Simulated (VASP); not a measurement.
**BeSe (zincblende): one GW calculation on PBE orbitals in two programs**

```
CELL_PARAMETERS angstrom
0.00000 2.58104 2.58104
2.58104 0.00000 2.58104
2.58104 2.58104 0.00000
ATOMIC_POSITIONS crystal
Be 0.00000 0.00000 0.00000
Se 0.25000 0.25000 0.25000
```

Datasets and cutoffs are each program's own. VASP's cell holds 10 valence electrons and the unnamed code's 18. Both sum 254 empty bands with a screening cutoff of 220 eV, short of the basis and mesh limit, and the G₀W₀ gap is that of the linearised levels of the first step.

Cutoffs: 550 eV in VASP, 420 eV in the unnamed code. k meshes: 6×6×6 and 6×6×6.

```tsv
	VASP	unnamed code
PBE gap on the mesh	2.64 eV	2.65 eV
G₀W₀ gap on the mesh	4.00 eV	3.91 eV
```

The VASP run behind this (2 atoms in its input) needed 15 min of wall time on one MPI rank of Intel Xeon Platinum 8488C. Launch command: `mpirun -np 1 vasp_std`. The host was shared, so the time is rough.
